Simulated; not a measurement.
The cell of Zr4Sb is invented: species swapped into a database cell of PtPb4 (P4/nbm, No. 125), with Sb on the Pt sites and Zr on the Pb sites. Its size is a rough estimate.

Space group P4/nbm:1 (No. 125). a = 5.976 Å, b = 5.976 Å, c = 5.402 Å, α = 90.00°, β = 90.00°, γ = 90.00°
| atom | site | symmetry | x | y | z |
| --- | --- | --- | --- | --- | --- |
| Zr | 8m | ..m | 0.6739 | 0.8261 | 0.2518 |
| Sb | 2a | 422 | 0.5000 | 0.5000 | 0.0000 |

These are results of an electronic-structure code, DFT PBE, scalar-relativistic, plane waves, PAW, not measurements. Cutoff 420 eV, Gaussian smearing, Γ-centred meshes. Cell and atoms relax first on a coarse mesh, the cell is then made exact in the group found at 0.06 to 0.08 Å, and last on a converged mesh; the steps can't lower the symmetry of their start. No spin polarisation.

A guess keeps its type if space group and coordination stay and the shape of the cell changes little (axis ratios within about 15 %, angles within 6°); the volume may change.

Q: Does it keep its structure type, or change into something else?

A: It keeps its type. The symmetry stays P4/nbm (No. 125). The volume per atom grows by 26.7 %, from 19.3 to 24.4 Å³. The shortest distance goes from 2.59 Å (Zr–Sb) to 2.82 Å (Zr–Zr). The ratio c/a of the conventional cell changes by a factor of 0.96. Counting neighbours within 15 % of an atom's shortest distance, the start has Sb 8, Zr 4 and the end Sb 8, Zr 4.

The last run used a 6×6×6 mesh for its 10-atom cell and Gaussian smearing of 0.10 eV. These runs have no spin–orbit coupling, which can matter for Sb. A later test with randomly moved atoms came back to the same energy, though modes that don't fit the test's cell weren't probed.

Wall time of the runs with 10 atoms in the input, where recorded: PBE single point, 36 s; PBE cell relaxation (2 runs), 22 to 81 s each. They ran on one thread of AMD EPYC 9R45 (Zen 5). Launch command: `dft run input.yaml --threads 1 --pin off --max-ram 2560MiB --backend cpu --events-out ev --progress --plain --runs-dir out`. The times give a sense of scale, and aren't a controlled comparison. The hosts were shared, and the program was a development build.
